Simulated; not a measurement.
Space group P6/mmm (No. 191). a = 3.041 Å, b = 3.041 Å, c = 9.718 Å, α = 90.00°, β = 90.00°, γ = 120.00°
```tsv
atom	site	symmetry	x	y	z
Hf	1a	6/mmm	0.0000	0.0000	0.0000
Si	2e	6mm	0.0000	0.0000	0.6327
B	4h	3m.	0.6667	0.3333	0.1862
```

Equation of state of this HfSi₂B₄ structure (not necessarily the ground state), with shape and atoms relaxed at each volume where symmetry leaves them free. It has no gap at any of these volumes. Computed with DFT PBE, scalar-relativistic, plane waves, PAW.

Cutoff 420 eV; k points 12×12×4 on the computed 7-atom cell (Γ-centred); Gaussian smearing, width 0.10 eV; no spin polarisation.

```
V (Å³/atom)  E − E(largest V) (meV/atom)  P (GPa)
      9.784                        43.31    21.39
     10.117                         6.01    14.74
     10.451                       -18.48     9.11
     10.784                       -32.27     4.28
     11.118                       -36.68    -0.01
     11.451                       -32.80    -3.70
     11.785                       -21.82    -6.70
     12.230                         0.00    -8.35
```

Task: Fit a third-order Birch–Murnaghan equation, E = E0 + (9V0B0/16)·[(x − 1)³B0' + (x − 1)²(6 − 4x)] with x = (V0/V)^(2/3), to E(V).

Result: V0 = 11.12 Å³/atom, B0 = 126 GPa, B0' = 4.5.

Spin-orbit coupling is left out, which matters for the bands of heavy elements.

The cell was found from a proposed guess, not taken from experiment.

Cost: of two of the runs behind this (PBE cell relaxation; inputs of 7 atoms), the shorter needed 19 s of wall time and the longer 37 s, on one thread of Intel Xeon Platinum 8259CL (Skylake/Cascade Lake). Launch command: `dft run input.yaml --threads 1 --pin off --max-ram 2560MiB --backend cpu --events-out ev --progress --plain --runs-dir out`. The hosts were shared with other jobs. The program was a development build.
